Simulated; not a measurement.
The calculation used DFT PBE, scalar-relativistic, plane waves, PAW. Settings: cutoff 420 eV, Γ-centred meshes spaced at most about 0.3 Å⁻¹ (2π included), Gaussian smearing. No spin polarisation.

These are static total energies at zero pressure.

Two forms of Si3Br were relaxed alike.

A. Space group P-3m1 (No. 164), trigonal, a = 3.892 Å, c = 15.232 Å. Si on its first site has 1 Br at 2.24 Å and 3 Si at 2.37 Å; around Si on its second site lie 4 Si at 2.37–2.39 Å; around Si on its third site lie 4 Si at 2.38–2.39 Å; around Br lies 1 Si at 2.24 Å.

B. Space group Pmna (No. 53), orthorhombic, a = 3.928 Å, b = 17.450 Å, c = 5.811 Å. Si on its first site has 1 Br at 2.23 Å and 3 Si at 2.36–2.37 Å; Si on its second site has 4 Si at 2.36–2.40 Å; Si on its third site has 4 Si at 2.40–2.42 Å; Br has 1 Si at 2.23 Å.

Question: Which would you expect to be lower, and how large is the difference?

Answer: A is lower, by 41 meV/atom. A has space group P-3m1 (No. 164), 25.0 Å³/atom and a gap of 0.69 eV on its mesh; B has space group Pmna (No. 53), 24.9 Å³/atom and a gap of 1.03 eV. A and B both hold Si–Si nets. Both come from invented guesses. The lowest form computed isn't among them: it has space group R-3m (No. 166), 25.0 Å³/atom and lies 11 meV/atom below the best shown.

Weakly bound directions are ill-defined at this level, which has no dispersion term (P-3m1, Pmna), and this can change margins and order among such cells. Kohn–Sham gaps at this level usually fall short of measured ones. Cells relaxed within their symmetry can be saddle points. Some candidate types were left out of the draw beforehand, so a known form may be missing.

Both forms satisfy the same valence rule: silicon keeps its tetrahedral, sp³-like bonding, and each monovalent Br caps a silicon that has three silicon neighbours. With nearly equal Si–Br bonds, the 41 meV/atom in favour of A probably comes from how the silicon framework is cut and strained rather than from a different kind of bonding. The Si–Si contacts of 2.40–2.42 Å around the third site in B, against 2.38–2.39 Å in A, suggest a more stretched network, perhaps because the Br atoms crowd each other more on its surfaces.

The less stable form has the wider gap, so the gap doesn't track the total energy here; the orientation of the silicon layers and their strain can shift the band edges separately. The R-3m form has the same volume per atom as A and may be a restacking of similar layers. None of these energies tells whether Si3Br would resist separation into silicon and a bromine-richer silicon bromide.
